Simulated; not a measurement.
Computed with DFT PBE, scalar-relativistic, plane waves, PAW. All cells share a 420 eV cutoff and Γ-centred k meshes spaced at most about 0.3 Å⁻¹ (about 0.25 or finer for metals, 2π included). Spin is collinear in cells that carry moments; the others ran without spin or lost their moments.

These are static total energies at zero pressure.

Compare these two cells of Sc4Mo, each relaxed at this level.

A. (no moments)

```xyz
5
Lattice="5.0451 0.0000 0.0000 0.0000 5.0451 0.0000 0.0000 0.0000 5.0451" Properties=species:S:1:pos:R:3 pbc="T T T"
Sc    2.5226    0.0000    0.0000
Sc    0.0000    2.5226    0.0000
Sc    0.0000    0.0000    2.5226
Sc    2.5226    2.5226    2.5226
Mo    0.0000    0.0000    0.0000
```

B. (parallel moments up to 3.0 μB)

```xyz
5
Lattice="4.9679 0.0000 0.0000 0.0000 4.9679 0.0000 0.0000 0.0000 4.9679" Properties=species:S:1:pos:R:3 pbc="T T T"
Sc    2.4839    2.4839    2.4839
Sc    0.0000    2.4839    2.4839
Sc    2.4839    0.0000    2.4839
Sc    2.4839    2.4839    0.0000
Mo    0.0000    0.0000    0.0000
```

Question: Which placement of the atoms is lower in energy, and by how much?

Answer: A is lower, by 0.93 eV/atom. The two share one framework of sites and differ in which element sits where. A has space group Pm-3m (No. 221), 25.7 Å³/atom and no gap on its mesh; B has space group Pm-3m (No. 221), 24.5 Å³/atom and no gap. Counting all near atoms (those within 1.25 times the shortest distance at each site; a plus sign parts nearer from farther groups; a slash parts the counts of unlike sites), A has Sc 2/12+8, Mo 6 and B has Sc 2/6, Mo 12+8. Their magnetic states differ too. The lower one is the more open, so pressure narrows the difference. Even the lower one lies +0.41 eV/atom against the reference forms of the elements (uncorrected), so neither is stable at this level. Both come from invented guesses. Shaken at random and relaxed again, A came back. The lowest form computed isn't among them: it has space group P-3m1 (No. 164), 22.4 Å³/atom and lies 221 meV/atom below the best shown.

The magnetic state reached may not be the lowest.
